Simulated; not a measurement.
All cells below were computed with r2SCAN (plane-wave PAW, no spin polarisation, atoms fixed as given).

Question: Which of them gave these results: no gap, pressure -12.3 GPa, largest force 0.00 eV/Å, largest positive Bader charge +0.59 e?
A.
PtSe2 (500 eV, 6×6×4 mesh on the cell that ran, as a rule the primitive one, fermi-dirac 0.1 eV)
```
Se Pt
1.0
     3.77944   -0.01371   -0.00681
    -1.90159    3.21553    0.00178
    -0.00920   -0.00253    5.09920
Se Pt
2 1
Cartesian
  0.0200 2.1660 1.2402
  1.7344 1.0895 3.8500
  1.8409 3.1764 -0.0002
```
B.
CsRu5 (500 eV, 7×7×8 mesh on the cell that ran, as a rule the primitive one, fermi-dirac 0.1 eV)
```cif
data_structure
_symmetry_space_group_name_H-M 'P6/mmm'
_symmetry_Int_Tables_number 191
_cell_length_a 5.5682
_cell_length_b 5.5682
_cell_length_c 4.4059
_cell_angle_alpha 90.000
_cell_angle_beta 90.000
_cell_angle_gamma 120.000
_cell_volume 118.30
loop_
_atom_site_label
_atom_site_type_symbol
_atom_site_symmetry_multiplicity
_atom_site_Wyckoff_symbol
_atom_site_fract_x
_atom_site_fract_y
_atom_site_fract_z
_atom_site_occupancy
Ru1 Ru 2 c 0.33333 0.66667 0.00000 1
Ru2 Ru 3 g 0.50000 0.00000 0.50000 1
Cs1 Cs 1 a 0.00000 0.00000 0.00000 1
```
C.
LuTl2ClO4 (500 eV, 9×9×4 mesh on the cell that ran, as a rule the primitive one, fermi-dirac 0.0261 eV)
```
Cl Lu O Tl
1.0
     3.77091    0.00000    0.00000
     0.00000    3.77091    0.00000
     0.00000    0.00000    8.73488
Cl Lu O Tl
1 1 4 2
Direct
  0.00000 0.00000 0.50000
  0.00000 0.00000 0.00000
  0.50000 0.00000 0.84800
  0.00000 0.50000 0.84800
  0.50000 0.00000 0.15200
  0.00000 0.50000 0.15200
  0.50000 0.50000 0.71930
  0.50000 0.50000 0.28070
```

Answer: B. The others gave LuTl2ClO4: no gap, 3.5 GPa; PtSe2: no gap, 5.5 GPa.

Origins: LuTl2ClO4, a known structure type with other elements, at an estimated volume; PtSe2, a strained cell with displaced atoms; CsRu5, a known structure type with other elements, at an estimated volume. Caveats for one or more cells: many states at the Fermi level without spin polarisation, so a magnetic state may lie lower; the k mesh is coarse if the cell is a metal.

Time and hardware: 3 timed runs behind this (inputs of 3 to 8 atoms) took 60 to 65 s of wall time each, on 1 to 2 threads (processor not recorded). The program was a development build.
